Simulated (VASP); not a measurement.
# AgI (a cell with a defect) in VASP: single point with r2SCAN

Aim: the single point of AgI (a cell with a defect) with r2SCAN.

All numbers are computed with VASP 6.6.1; they aren't measurements. Logs are shortened: lines on timing, memory, paths and dates and some standing lists are left out, and cuts for length are marked.

## 1. The crystal as given

The cell holds a defect, 4 atoms: a = 4.527 Å, b = 4.451 Å, c = 6.006 Å, α = 90.12°, β = 87.50°, γ = 87.95°.

The cell was built by a generator and needn't be a form met in nature.

## 2. Single point, r2SCAN

POSCAR

```
AgI
1.0
    4.5252710000      0.0805290000      0.0994560000
    0.0805290000      4.4501570000     -0.0054450000
    0.1302920000     -0.0071340000      6.0045130000
Ag I
2 2
Direct
    0.5242590000      0.0681010000      0.2617630000
    0.4767470000      0.4846430000      0.0242840000
    0.9352470000      0.4846580000      0.7236460000
    0.0264000000      0.0077970000      0.0010390000
```

INCAR.step1

```
SYSTEM = AgI
ALGO = Normal ; EDIFF = 1E-4
ENCUT = 520 ; GGA = PE
ISMEAR = -1 ; LASPH = .True.
LCHARG = .False. ; LREAL = .False.
LWAVE = .True. ; NBANDS = 26
NELM = 100 ; PREC = Accurate
SIGMA = 0.1
```

INCAR.step2

```
SYSTEM = AgI
ALGO = Normal ; EDIFF = 1E-7
ENCUT = 520 ; ISIF = 2
ISMEAR = -1 ; ISTART = 1
LASPH = .True. ; LCHARG = .False.
LMIXTAU = .True. ; LREAL = .False.
LWAVE = .False. ; METAGGA = R2SCAN
NBANDS = 26 ; NELM = 100
PREC = Accurate ; SIGMA = 0.1
```

KPOINTS

```
Automatic mesh
0
Gamma
  4 4 3
  0.5 0 0.5
```

Potentials or basis: VASP PAW PBE potentials, release 64 (Ag, I).

Started as:

```sh
$ cat potpaw_PBE.64/Ag/POTCAR potpaw_PBE.64/I/POTCAR > POTCAR
$ cp INCAR.step1 INCAR
$ mpirun -np 1 vasp_std > vasp.out
$ cp INCAR.step2 INCAR
$ mpirun -np 1 vasp_std > vasp.out
```

OUTCAR:

```text
SYSTEM = AgI
   EDIFF = 1E-7
   ENCUT = 520
   ISIF = 2
   ISMEAR = -1
   ISTART = 1
   LASPH = .True.
   LREAL = .False.
   METAGGA = R2SCAN
   NELM = 100
   PREC = Accurate

 ion  position               nearest neighbor table
   1  0.524  0.068  0.262-   2 2.35   4 2.71   4 2.82   2 2.98
   2  0.477  0.485  0.024-   1 2.35   3 2.69   1 2.98   4 3.00   4 3.05   3 3.11   4 3.21   4 3.47

   3  0.935  0.485  0.724-   2 2.69   4 2.73   4 2.91   2 3.11
   4  0.026  0.008  0.001-   1 2.71   3 2.73   1 2.82   3 2.91   2 3.00   2 3.05   2 3.21   2 3.47

  LATTYP: Found a triclinic cell.
 ALAT       =     6.2338097922
 B/A-ratio  =     0.7139917701
 C/A-ratio  =     0.9634446470
 COS(alpha) =     0.0020181899
 COS(beta)  =     0.0331242606
 COS(gamma) =     0.6879613210

  Lattice vectors:

 A1 = (  -4.4447420000,   4.3696280000,  -0.1049010000)
 A2 = (   0.0805290000,   4.4501570000,  -0.0054450000)
 A3 = (  -0.1302920000,   0.0071340000,  -6.0045130000)

Analysis of symmetry for initial positions (statically):
=====================================================================
 Subroutine PRICEL returns:
 Original cell was already a primitive cell.

 Routine SETGRP: Setting up the symmetry group for a
 triclinic supercell.

 Subroutine GETGRP returns: Found  1 space group operations
 (whereof  1 operations were pure point group operations)
 out of a pool of  2 trial point group operations.

The static configuration has the point symmetry C_1 .

Analysis of symmetry for dynamics (positions and initial velocities):
=====================================================================
 Subroutine PRICEL returns:
 Original cell was already a primitive cell.

 Routine SETGRP: Setting up the symmetry group for a
 triclinic supercell.

 Subroutine GETGRP returns: Found  1 space group operations
 (whereof  1 operations were pure point group operations)
 out of a pool of  2 trial point group operations.

The dynamic configuration has the point symmetry C_1 .

 Subroutine INISYM returns: Found  1 space group operations
 (whereof  1 operations are pure point group operations),
 and found     1 'primitive' translations

----------------------------------------------------------------------------------------

                                     Primitive cell

  volume of cell :     120.8230

  direct lattice vectors                    reciprocal lattice vectors
     4.525271000  0.080529000  0.099456000     0.221158138 -0.004007903 -0.004803675
     0.080529000  4.450157000 -0.005445000    -0.004007904  0.224784132  0.000354035
     0.130292000 -0.007134000  6.004513000    -0.003666796  0.000270223  0.166621287

  length of vectors
     4.527080079  4.450888888  6.005930674     0.221246605  0.224820139  0.166661848

  position of ions in fractional coordinates (direct lattice)
     0.524259000  0.068101000  0.261763000
     0.476747000  0.484643000  0.024284000
     0.935247000  0.484658000  0.723646000
     0.026400000  0.007797000  0.001039000

  ion indices of the primitive-cell ions
   primitive index   ion index
                 1           1
                 2           2
                 3           3
                 4           4

----------------------------------------------------------------------------------------

 KPOINTS: Automatic mesh

Automatic generation of k-mesh.
 Grid dimensions read from file:
 generate k-points for:    4    4    3

 Generating k-lattice:

  Cartesian coordinates                     Fractional coordinates (reciprocal lattice)
     0.055289534 -0.001001976 -0.001200919     0.250000000 -0.000000000 -0.000000000
    -0.001001976  0.056196033  0.000088509    -0.000000000  0.250000000 -0.000000000
    -0.001222265  0.000090074  0.055540429     0.000000000  0.000000000  0.333333333

  Length of vectors
     0.055311651  0.056205035  0.055553949

  Shift w.r.t. Gamma in fractional coordinates (k-lattice)
     0.500000000  0.000000000  0.500000000

 Subroutine IBZKPT returns following result:
 ===========================================

 Found     24 irreducible k-points:

 Following reciprocal coordinates:
            Coordinates               Weight
  0.125000  0.000000  0.166667      2.000000
  0.375000  0.000000  0.166667      2.000000
 -0.375000  0.000000  0.166667      2.000000
 -0.125000 -0.000000  0.166667      2.000000
  0.125000  0.250000  0.166667      2.000000
  0.375000  0.250000  0.166667      2.000000
[... 16 lines left out ...]
  0.125000  0.500000  0.500000      2.000000
  0.375000  0.500000  0.500000      2.000000
   k-points           NKPTS =     24   k-points in BZ     NKDIM =     24   number of bands    NBANDS=     26
   number of dos      NEDOS =    301   number of ions     NIONS =      4
   total plane-waves  NPLWV =  62208
   dimension x,y,z NGX =    36 NGY =   36 NGZ =   48
   dimension x,y,z NGXF=    72 NGYF=   72 NGZF=   96
   ions per type =               2   2
   NGX,Y,Z   is equivalent  to a cutoff of  13.22, 13.45, 13.29 a.u.
   NGXF,Y,Z  is equivalent  to a cutoff of  26.44, 26.89, 26.57 a.u.
 SYSTEM =  AgI
   PREC   = accura    normal or accurate (medium, high low for compatibility)
   ISTART =      1    job   : 0-new  1-cont  2-samecut
   ICHARG =      0    charge: 1-file 2-atom 10-const
   ISPIN  =      1    spin polarized calculation?
   LNONCOLLINEAR =      F non collinear calculations
   LSORBIT =      F    spin-orbit coupling
   LASPH  =      T    aspherical Exc in radial PAW
   ENCUT  =  520.0 eV  38.22 Ry    6.18 a.u.   8.42  8.28 11.17*2*pi/ulx,y,z
   NELM   =    100;   NELMIN=  2; NELMDL=  0     # of ELM steps
   EDIFF  = 0.1E-06   stopping-criterion for ELM
   LREAL  =      F    real-space projection
   EDIFFG = 0.1E-05   stopping-criterion for IOM
   NSW    =      0    number of steps for IOM
   IBRION =     -1    ionic relax: 0-MD 1-quasi-New 2-CG
   NFREE  =      0    steps in history (QN), initial steepest desc. (CG)
   ISIF   =      2    stress and relaxation
   ISYM   =      2    0-nonsym 1-usesym 2-fastsym
   POTIM  = 0.5000    time-step for ionic-motion
   TEBEG  =    0.0;   TEEND  =   0.0 temperature during run
   PSTRESS=    0.0 pullay stress
   NELECT =      36.0000    total number of electrons
   NUPDOWN=      -1.0000    fix difference up-down
   EMIN   =  10.00;   EMAX   =-10.00  energy-range for DOS
   EFERMI =   0.00;   METHOD = LEGACY
   ISMEAR =    -1;   SIGMA  =   0.10  broadening in eV -4-tet -1-fermi 0-gaus
   EFERMI_NEDOS =   21; number of points for ismear=-14 and -15
   IALGO  =     38    algorithm
   IMIX   =      4    mixing-type and parameters
     AMIX     =   0.40;   BMIX     =  1.00
     AMIX_MAG =   1.60;   BMIX_MAG =  1.00
  volume/ion in A,a.u.               =      30.21       203.84
  Fermi-wavevector in a.u.,A,eV,Ry     =   1.093434  2.066290 16.267090  1.195597
  Thomas-Fermi vector in A             =   2.229719
   LORBIT       =      0    0 simple, 1 ext, 2 COOP (PROOUT), +10 PAW based schemes
   METAGGA = R2SCAN    functional components
   LHFCALC =     F    Hartree Fock is set to
   AEXX    =    0.0000 exact exchange contribution
   IVDW    =     0    specifies the selected vdW correction
   LEPSILON=     F    determine dielectric tensor
   LRPA    =     F    only Hartree local field effects (RPA)
 non-spin polarized calculation
  energy-cutoff  :      520.00
  volume of cell :      120.82
 maximum number of plane-waves:      3264
 NGX is ok and might be reduce to    36
   NGX = 17   NGY = 17   NGZ = 23

 number of electron      36.0000004 magnetization

 Free energy of the ion-electron system (eV)
  ---------------------------------------------------
  ext. energy  EPLUGINS =         0.00000000
  ---------------------------------------------------
  free energy    TOTEN  =       -88.02955668 eV

  energy without entropy =      -87.99699427  energy(sigma->0) =      -88.01327547

 E-fermi :   5.3746     XC(G=0):  -9.5472

 val. band max:        5.3680632575   @ k =   0.1250   0.0000   0.1667
 cond. band min:       5.5220508114   @ k =  -0.1250  -0.0000   0.1667
 fundamental gap:      0.1539875538
 Fermi energy:         5.3746029525

 k-point     1 :       0.1250    0.0000    0.1667
  band No.  band energies     occupation
      1     -10.8763      2.00000
      2      -7.5020      2.00000
      3      -1.4348      2.00000
      4      -1.1019      2.00000
      5      -0.9521      2.00000
      6      -0.6526      2.00000
[... 18 lines left out ...]
     25      12.2624      0.00000
     26      12.7779      0.00000

 k-point     2 :       0.3750    0.0000    0.1667
  band No.  band energies     occupation
      1     -10.7558      2.00000
      2      -7.4507      2.00000
      3      -1.9924      2.00000
      4      -1.5523      2.00000
      5      -0.9813      2.00000
      6      -0.6365      2.00000
[... 18 lines left out ...]
     25      12.7172      0.00000
     26      13.2085      0.00000

 k-point     3 :      -0.3750    0.0000    0.1667
  band No.  band energies     occupation
      1     -10.7557      2.00000
      2      -7.4464      2.00000
      3      -2.0252      2.00000
      4      -1.5545      2.00000
      5      -0.9824      2.00000
      6      -0.6578      2.00000
[... 18 lines left out ...]
     25      12.7551      0.00000
     26      13.1925      0.00000

 k-point     4 :      -0.1250   -0.0000    0.1667
  band No.  band energies     occupation
      1     -10.8762      2.00000
      2      -7.4985      2.00000
      3      -1.4614      2.00000
      4      -1.1170      2.00000
      5      -0.9325      2.00000
      6      -0.7163      2.00000
[... 18 lines left out ...]
     25      12.4633      0.00000
     26      13.0135      0.00000
[... 496 lines left out ...]
      1     -10.4953      2.00000
      2      -8.0534      2.00000
      3      -1.8370      2.00000
      4      -1.4237      2.00000
      5      -1.0704      2.00000
      6      -0.7242      2.00000
[... 18 lines left out ...]
     25      12.2918      0.00000
     26      13.1227      0.00000

 k-point    23 :       0.1250    0.5000    0.5000
  band No.  band energies     occupation
      1      -9.8634      2.00000
      2      -8.8462      2.00000
      3      -1.7242      2.00000
      4      -1.5932      2.00000
      5      -1.2456      2.00000
      6      -1.0445      2.00000
[... 18 lines left out ...]
     25      12.8282      0.00000
     26      13.0431      0.00000

 k-point    24 :       0.3750    0.5000    0.5000
  band No.  band energies     occupation
      1      -9.8073      2.00000
      2      -8.7623      2.00000
      3      -1.4324      2.00000
      4      -1.2924      2.00000
      5      -1.0531      2.00000
      6      -0.8766      2.00000
[... 18 lines left out ...]
     25      12.9235      0.00000
     26      13.0815      0.00000

------------------------ aborting loop because EDIFF is reached ----------------------------------------

  FORCE on cell =-STRESS in cart. coord.  units (eV):
  Direction    XX          YY          ZZ          XY          YZ          ZX
  --------------------------------------------------------------------------------------
  -------------------------------------------------------------------------------------
  Total        2.8871098     18.8207570     11.2641720     -0.7514039     -6.1633012      1.3452948
  in kB       38.2846180    249.5732889    149.3689360     -9.9640176    -81.7286651     17.8393270
  external PRESSURE =     145.7422810 kB  Pullay stress =       0.0000000 kB

 VOLUME and BASIS-vectors are now :
 -----------------------------------------------------------------------------
  energy-cutoff  :      520.00
  volume of cell :      120.82
      direct lattice vectors                 reciprocal lattice vectors
     4.525271000  0.080529000  0.099456000     0.221158138 -0.004007903 -0.004803675
     0.080529000  4.450157000 -0.005445000    -0.004007904  0.224784132  0.000354035
     0.130292000 -0.007134000  6.004513000    -0.003666796  0.000270223  0.166621287

 POSITION                                       TOTAL-FORCE (eV/Angst)
 -----------------------------------------------------------------------------------
      2.41200      0.34341      1.62353        -0.045384     -2.663664      2.560028
      2.19960      2.19496      0.19059        -0.881847      2.883763     -1.365206
      4.36556      2.22696      4.43552        -1.460837      1.314899     -5.597610
      0.12023      0.03682      0.00882         2.388068     -1.534999      4.402789
 -----------------------------------------------------------------------------------
    total drift:                               -0.000131      0.000389     -0.000057

  FREE ENERGIE OF THE ION-ELECTRON SYSTEM (eV)
  ---------------------------------------------------
  free  energy   TOTEN  =       -88.0295566816 eV

  energy  without entropy=      -87.9969942652  energy(sigma->0) =      -88.01327547
```

Run time: 3 min. Hardware: 1 thread of AMD EPYC 9R45 (Zen 5), shared host; peak memory 0.24 GiB.

Results:

```
Free energy            : -88.0296 eV
Pressure               : 14.6 GPa
Largest force          : 5.933 eV/Å
Band gap on the k mesh : none (metal or under the smearing width)
```

Forces in eV/Å, atoms in the order of the input:
```
Ag  -0.045 -2.664  2.560
Ag  -0.882  2.884 -1.365
I   -1.461  1.315 -5.598
I    2.388 -1.535  4.403
```

Caveat: the PAW data sets were made with another functional, which shifts forces and pressure a little.
